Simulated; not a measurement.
EuS:

```
CELL_PARAMETERS angstrom
0.00000 3.29967 3.29967
3.29967 0.00000 3.29967
3.29967 3.29967 0.00000
ATOMIC_POSITIONS crystal
Eu 0.00000 0.00000 0.00000
S 0.25000 0.25000 0.25000
```

Measurements of this composition are mostly on another form, of space group No. 225.

- Program: an electronic-structure code
- Task: relaxation of cell and atoms
- Functional: PBEsol
- Potentials or basis: built-in PAW
- Cutoff: 420 eV (not typed: the program's choice for these potentials)
- k mesh: 5 × 5 × 5
- Occupations: fermi-dirac, width 0.05 eV
- Spin: collinear spin, ferromagnetic start
- Starting moments: [7.0, 0.0] μB

At the start: volume 35.93 Å³/atom.

Where does the relaxation end?

It ends after 5 steps and the volume is 32.55 Å³/atom (-9.4 %); space group F-43m (No. 216, to 0.05 Å); moment 7.00 μB per cell.

The path:
| step | energy change (eV) | largest force (eV/Å) | volume (Å³) |
| --- | --- | --- | --- |
| 1 | 0.0000 | 0.0000 | 71.85 |
| 2 | -0.0708 | 0.0000 | 64.26 |
| 3 | -0.0718 | 0.0000 | 65.25 |
| 4 | -0.0719 | 0.0000 | 65.11 |
| 5 | -0.0699 | 0.0000 | 65.11 |

Final structure:
```
Eu S
1.0
     0.00000    3.19300    3.19300
     3.19300    0.00000    3.19300
     3.19300    3.19300    0.00000
Eu S
1 1
Direct
  0.00000 0.00000 0.00000
  0.25000 0.25000 0.25000
```

Caveat: the plane-wave basis is chosen anew once the cell has moved, so the energies of steps on either side of that aren't comparable; a cell with one magnetic atom can't hold antiferromagnetic order, which such compounds often take; without U or exact exchange the f levels are misplaced, which can shift volumes; the PAW data sets come from PBE, with cores solved anew for the run's functional, which leaves a small shift of forces and pressure.

Cost: the PBEsol cell relaxation behind this (2 atoms in its input) took 28 s on 2 threads of Intel Xeon Platinum 8259CL (Skylake/Cascade Lake), with a peak memory of 0.43 GiB. Launch command: `dft run input.yaml --threads 2 --pin off --max-ram 5632MiB --backend cpu --events-out ev --progress --plain --runs-dir out`. The host was shared, and the program was a development build.
